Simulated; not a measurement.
An input:

```yaml
crystal:
  lattice:
    - [2.8315427157, 0.0, 0.0]
    - [-1.4157713579, 2.4521879237, 0.0]
    - [0.0, 0.0, 4.573050671]
  atoms:
    - { symbol: Re, position: [0.3333333333, 0.6666666667, 0.25] }
    - { symbol: Re, position: [0.6666666667, 0.3333333333, 0.75] }
hamiltonian:
  xc: r2scan
  pseudopotentials:
    kind: paw
    paw:
      Re: "pseudopotentials/Re.paw"
basis:
  ecutwfc: 500
  fft_grid_basis: typed
kpoints:
  mp_grid: { grid: [21, 21, 12], shift: [0, 0, 0] }
magnetization:
  spin_polarized: false
scf:
  occupations: { method: fermi_dirac, width: 0.1 }
output:
  stress: true
```

Output

```
Engine: dft, x86_64-unknown-linux-gnu
Pseudopotentials: kind: paw
Pseudopotential: Re, paw, valence charge 15, recommended cutoff 500 eV (meta_gga) 
Functional definition: r2SCAN
  parameter k0 = 0.174
  parameter k1 = 0.065
  parameter a1 = 4.9479
  exchange = r2scan_x(k0 = k0, k1 = k1, a1 = a1)
  correlation = r2scan_c
Crystal: 2 atoms, lattice volume = 31.753 Å³
Basis set: ecut = 500 eV, 785 PW (Γ), exchange–correlation on 96×96×144 points (64 copies of the dense FFT grid, shifted against one another)
Bands: 19, of which v1, the nominal top of the filled ones, is band 15 counted from 1 (14 counted from 0)
Symmetry: 24 space group operations
Space group: P63/mmc (ITA 194), of the structure as read, at distance tolerance 3.2e-5 Å
k-points: 336 of 5292
Non-local potential: Re, projectors of the file, l = 0: 3, l = 1: 2, l = 2: 2, l = 3: 1
PAW form: soft (Blöchl's): semilocal exchange-correlation on the pseudo side does not see the compensation charge
PAW frozen core: Re, regenerated for the run's functional (the file was generated under x = pbe(κ = 0.804, μ = 0.2195149727645171), c = pbe(β = 0.06672455060314922))
PAW one-centre angular grid: Re, 590 points (default); XC on 160 Gauss nodes
Initial density: superposition of atomic densities (neutral atoms: chi_scale 0, normalization atom), corrected by the library's trained network
Initial wavefunctions: pseudopotential atomic-orbital guess
Functional: x = r2scan, c = r2scan; τ floored in thin density (d = 2e-4 eV/Å³)
SCF iter   1: F=—  HF=-21761.420161 eV  |F-HF|=—  |Δ(HF+E_count)|=         —  Δρ=8.95e-3  dr2=1.15e-2  dr2_τ=1.30e-1  ethr=1.77e-3  ⟨swp⟩=5.3  Hψ=29611  notcnv=0
SCF iter   2: F=—  HF=-21761.448340 eV  |F-HF|=—  |Δ(HF+E_count)|=   2.82e-2  Δρ=5.35e-3  dr2=3.66e-3  dr2_τ=5.06e-4  ethr=3.83e-5  ⟨swp⟩=2.0  Hψ=11475  notcnv=0
SCF iter   3: F=—  HF=-21761.453035 eV  |F-HF|=—  |Δ(HF+E_count)|=   4.70e-3  Δρ=5.88e-4  dr2=7.16e-5  dr2_τ=2.23e-5  ethr=1.22e-5  ⟨swp⟩=2.6  Hψ=10840  notcnv=0
SCF iter   4: F=—  HF=-21761.453084 eV  |F-HF|=—  |Δ(HF+E_count)|=   4.86e-5  Δρ=1.43e-4  dr2=2.21e-6  dr2_τ=1.28e-6  ethr=2.39e-7  ⟨swp⟩=2.1  Hψ=10473  notcnv=0
SCF iter   5: F=—  HF=-21761.453089 eV  |F-HF|=—  |Δ(HF+E_count)|=   4.50e-6  Δρ=3.02e-5  dr2=1.72e-7  dr2_τ=3.50e-8  ethr=7.36e-9  ⟨swp⟩=2.3  Hψ=9608  notcnv=0
SCF iter   6: F=-21761.453089 eV  HF=-21761.453089 eV  |F-HF|=1.06e-8  |Δ(HF+E_count)|=   1.78e-7  Δρ=7.00e-6  dr2=5.92e-9  dr2_τ=1.67e-9  ethr=3.33e-10  ⟨swp⟩=4.6  Hψ=20940  notcnv=0
SCF 1 converged in 6 iterations: F = -21761.453089 eV  dr2 = 5.92e-9
SCF converged after 6 iterations
Free energy (F): -21761.453089 eV
Harris-Foulkes:  -21761.453089 eV  (|F-HF|=1.06e-8)
Internal energy: -21761.396110 eV  (E = F + TS)
E sigma→0 (E₀):  -21761.424599 eV
Entropy (-TS):   -0.056979 eV (-28.489 meV/atom)
Fermi energy:    21.747437 eV
--- Per-component energies (eV) ---
  E_band       = -232.964797
  E_kinetic    = 1074.388761
  E_local      = -1643.065300  (includes V_loc(G=0)·N_el)
  E_nonlocal   = 99.112983
  E_hartree    = 580.624219
  E_xc         = -770.614034
  E_vxc        = -676.861514  (∫ρ·V_xc dr)
  E_paw        = -17377.873601  (= ΣΔE_a)
  E_vpaw       = -283.124236  (= ΣTr[D̂ρ^β])
  E_aug_tail   = -0.000068  (compensation charges beyond the density's cutoff)
  E_vtau       = 35.336735  (kinetic-family band-sum trace: ∫τ·v_τ [+ j·A + Jᵃ·Aᵃ] dr)
  E_ewald      = -3723.027330
  E_core_change = -0.941741  (= ΣΔE_core)
  E_smearing   = -0.056979  (= −TS)
  E_closure    = 0.000000  (closes the sum)
  Σ components = -21761.453089   (vs F -21761.453089, Δ=0.00e0)
--- Stress (GPa, compression-positive) ---
      -25.143493       0.000000       0.000000
        0.000000     -25.143493       0.000000
        0.000000       0.000000     -25.074074
  P = ⅓ Tr σ = -25.1204 GPa (-251.204 kbar)
```

Run time: the r2SCAN equation of state behind this (2 atoms in its input) took 21 s of wall time on one thread (processor not recorded). The program was a development build.
